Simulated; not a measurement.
## (001) slabs of rocksalt PbTe: levels below vacuum by thickness and ending

Calculated with an electronic-structure code (density functional theory, PAW, plane waves); no spin–orbit coupling unless a column names it. Both faces alike, 1×1 cell, over 10 Å of vacuum, atoms relaxed with PBEsol at the bulk lattice; levels by HSE06 on a 4×4×1 mesh. Either level can be a surface state, most often on bare faces.

```csv
ending,thickness as cut (Å),top filled level below vacuum (eV),lowest empty level below vacuum (eV),gap (eV),PBEsol gap (eV)
bare,9.7,4.93,3.28,1.64,1.20
bare,16.1,4.88,3.45,1.43,0.99
bare,29.0,4.82,3.55,1.27,0.82
```

Q: Estimate the row for the slab of 22.5 Å, ending bare.

A: The run gave: ending bare; thickness as cut (Å) 22.5; top filled level below vacuum (eV) 4.84; lowest empty level below vacuum (eV) 3.52; gap (eV) 1.31; PBEsol gap (eV) 0.87.

The gap narrows steadily from 1.64 eV in the thinnest slab to 1.27 eV in the thickest, with the 22.5 Å slab in sequence at 1.31 eV. Both edges move inward, as expected when quantum confinement relaxes, and the empty level shifts more than the filled one. That asymmetry may reflect differing surface character of the two edges or a small change in the surface dipole, which would move both levels together against vacuum. PBEsol gives the same narrowing with an almost constant offset, so the thickness trend hardly depends on the functional.

Even the thickest slab has a gap far above that of bulk PbTe, a narrow-gap semiconductor. Confinement accounts for part of this, but the missing spin–orbit coupling is probably a major cause: it splits the Pb 6p states that dominate the conduction edge and pulls that edge down. The narrowing with thickness is therefore better supported than the absolute gaps, and the empty level probably lies too close to vacuum.

Run times: 13 timed runs behind this (inputs of 2 to 20 atoms) needed 1.8 to 67 s of wall time each (median 9.3 s), on one NVIDIA GB200 or GB300 GPU, with 8 threads of Arm Neoverse V2. Of these: PBEsol single point (2 atoms), 1.8 s on one NVIDIA GB200 GPU, with 8 threads; HSE06 single point (5 runs, 2 to 20 atoms), 9.3 to 67 s each on one NVIDIA GB200 or GB300 GPU, with 8 threads. Each time covers all that its run computed. The hosts were shared with other jobs. The program was a development build.
